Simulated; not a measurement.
Cu Kα1 powder pattern (kinematic, no thermal factors).
| 2θ (°) | relative intensity |
| --- | --- |
| 16.15 | 24 |
| 17.86 | 100 |
| 24.17 | 81 |
| 31.19 | 13 |
| 35.31 | 13 |
| 36.17 | 6 |
| 37.45 | 8 |
| 39.84 | 18 |
| 45.77 | 23 |
| 48.49 | 9 |
| 49.51 | 21 |
| 51.45 | 18 |
| 53.38 | 7 |
| 55.50 | 3 |
| 58.20 | 3 |
| 59.68 | 9 |
| 59.99 | 4 |
| 63.13 | 7 |
| 65.05 | 7 |
| 65.89 | 8 |
| 67.52 | 3 |
| 68.06 | 4 |
| 68.39 | 2 |
| 70.48 | 7 |
| 71.33 | 4 |
| 72.10 | 7 |
| 77.07 | 2 |
| 77.54 | 3 |
| 77.82 | 2 |
| 79.07 | 2 |
| 79.89 | 1 |
| 85.15 | 3 |
| 85.92 | 3 |
| 87.41 | 5 |
| 88.22 | 3 |
| 88.95 | 3 |

The pattern is computed from a structure relaxed with DFT PBE, scalar-relativistic, plane waves, PAW. No spin polarisation. Its elements are F, Na, Sb.

Task: Give the structure.

Result: NaSbF6.
Space group P-6m2 (No. 187). a = 5.731 Å, b = 5.731 Å, c = 5.482 Å, α = 90.00°, β = 90.00°, γ = 120.00°
```csv
atom,site,symmetry,x,y,z
Na,1d,-6m2,0.3333,0.6667,0.5000
Sb,1e,-6m2,0.6667,0.3333,0.0000
F,6n,.m.,0.9678,0.4839,0.2241
```

A pattern alone doesn't exclude other cells with like lines; this is the one computed.

The cell was found from a structure generator's guess, not taken from experiment.

Wall-clock times with 8 atoms in the input, where recorded: PBE cell relaxation, 93 s; PBE single point, 4.7 min. They ran on one thread of Arm Neoverse N1. The times give a sense of scale, and aren't a controlled comparison. The hosts were shared, and the program was a development build.
